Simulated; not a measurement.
# SrTe (antiNiAs): a single-point run

Aim: a sound single-point run of SrTe (antiNiAs). The structure is shown as the input types it.

Program: an electronic-structure code. Level of theory: DFT PBE, scalar-relativistic, plane waves, PAW. These are calculated values, not measurements.

1 further run of the same task is left out (it didn't finish). Runs told in other sessions of the task aren't counted.

### 1 The starting structure

It takes space group P6_3/mmc (No. 194, hexagonal). The conventional cell has a = 4.618 Å, b = 4.618 Å, c = 8.276 Å, α = 90.00°, β = 90.00°, γ = 120.00°. Sr (site symmetry -6m2) is surrounded by 6 Te at 3.37 Å. Te (site symmetry -3m) is surrounded by 6 Sr at 3.37 Å.

Structure file:

```xyz
4
Lattice="4.6179 0.0000 0.0000 -2.3089 3.9992 0.0000 0.0000 0.0000 8.2763" Properties=species:S:1:pos:R:3 pbc="T T T"
Sr    0.0000    2.6661    2.0691
Sr    2.3089    1.3331    6.2072
Te    0.0000    0.0000    0.0000
Te    0.0000    0.0000    4.1381
```

### 2 Input and run

Input file input.yaml:

```yaml
crystal:
  lattice:
    - [4.617898426797, 0.0, 0.0]
    - [-2.308949213399, 3.999217349702, 0.0]
    - [0.0, 0.0, 8.2762645161]
  atoms:
    - { symbol: Sr, position: [0.3333333333333, 0.6666666666667, 0.25] }
    - { symbol: Sr, position: [0.6666666666667, 0.3333333333333, 0.75] }
    - { symbol: Te, position: [0.0, 0.0, 0.0] }
    - { symbol: Te, position: [0.0, 0.0, 0.5] }
basis:
  ecutwfc: 420
  ecutrho_ratio: 4
kpoints:
  mp_grid: { grid: [8, 8, 6] }
hamiltonian:
  xc: pbe
scf:
  occupations: { method: methfessel_paxton, width: 2.0 }
  max_iter: 50
output:
  forces: true
  stress: true
```

Started as:

```sh
dft run input.yaml --threads 2 --pin off --max-ram 2662MiB --backend cpu --events-out ev --progress --plain --runs-dir out
```

Q: Will this input give a usable result? If not, why, and what should change?

The program finished normally. Convergence says nothing about whether the input makes sense.

The suspect setting: scf.occupations.method is methfessel_paxton; scf.occupations.width is 2.0. A smearing this wide moves electrons out of filled levels into empty ones.

To check: set scf.occupations.method to gaussian and scf.occupations.width to 0.05.

Run times: of two timed runs behind this (inputs of 4 atoms), the shorter took 5.8 s of wall time and the longer 32 s, on 2 threads of Arm Neoverse V2. For example: PBE single point, 32 s. The hosts were shared with other jobs. The program was a development build.
